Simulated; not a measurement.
All numbers below come from an electronic-structure code, DFT PBE, scalar-relativistic, plane waves, PAW. Cutoff 420 eV, Γ-centred meshes of about 0.25 Å⁻¹ or finer for metals and 0.3 Å⁻¹ for insulators (2π included), Gaussian smearing. No spin polarisation.

These are static total energies at zero pressure.

Compare these two cells of MgCd₂Se, each relaxed at this level.

A.

```
Mg Cd Se
1.0
     3.92802    0.00000    0.00000
     0.00000    3.92802    0.00000
     0.00000    0.00000   12.09754
Mg Cd Se
2 4 2
Direct
  0.00000 0.50000 0.87657
  0.50000 0.00000 0.12344
  0.00000 0.50000 0.33975
  0.50000 0.00000 0.66025
  0.50000 0.00000 0.41489
  0.00000 0.50000 0.58511
  0.00000 0.50000 0.10992
  0.50000 0.00000 0.89008
```

B.

```
Mg Cd Se
1.0
    -1.96910    1.96910    6.29008
     1.96910   -1.96910    6.29008
     1.96910    1.96910   -6.29008
Mg Cd Se
1 2 1
Direct
  0.00000 0.00000 0.00000
  0.72715 0.72715 0.00000
  0.27285 0.27285 0.00000
  0.50000 0.50000 0.00000
```

**Question.** Which form is favoured at zero pressure, and by what margin per atom?

**Answer.** A is lower, by 70 meV/atom. A has space group P4/nmm (No. 129), 23.3 Å³/atom and no gap on its mesh; B has space group I4/mmm (No. 139), 24.4 Å³/atom and no gap. The denser one is the lower, and pressure would at first widen the difference. In A, Mg is surrounded by 5 Se at 2.78–2.82 Å; Cd on its first site has 1 Se at 2.78 Å and 5 Cd at 2.92–2.97 Å; Se has 1 Cd at 2.78 Å and 5 Mg at 2.78–2.82 Å; 1 more site not described. In B, Mg has 4 Se at 2.78 Å; around Cd lie 4 Cd at 2.84 Å and 1 Se at 2.86 Å; around Se lie 4 Mg at 2.78 Å and 2 Cd at 2.86 Å. Both come from trial cells of a structure search.

A has imaginary phonons (to 58i cm⁻¹ on its k mesh, which matters in a metal), so it may be a saddle point. Other cells relaxed within their symmetry can be saddle points.

Wall times, where recorded: PBE cell relaxation (2 runs, 4 to 8 atoms), 2.9 to 12 min each on one thread; PBE phonon run, 30 min on 3 threads. They ran on Intel Xeon at 2.7 GHz. Launch command of the longest: `dft run input.yaml --threads 3 --pin off --max-ram 7680MiB --backend cpu --events-out ev --progress --plain --runs-dir out`. This isn't a like-for-like benchmark. The hosts were shared, and the program was a development build.
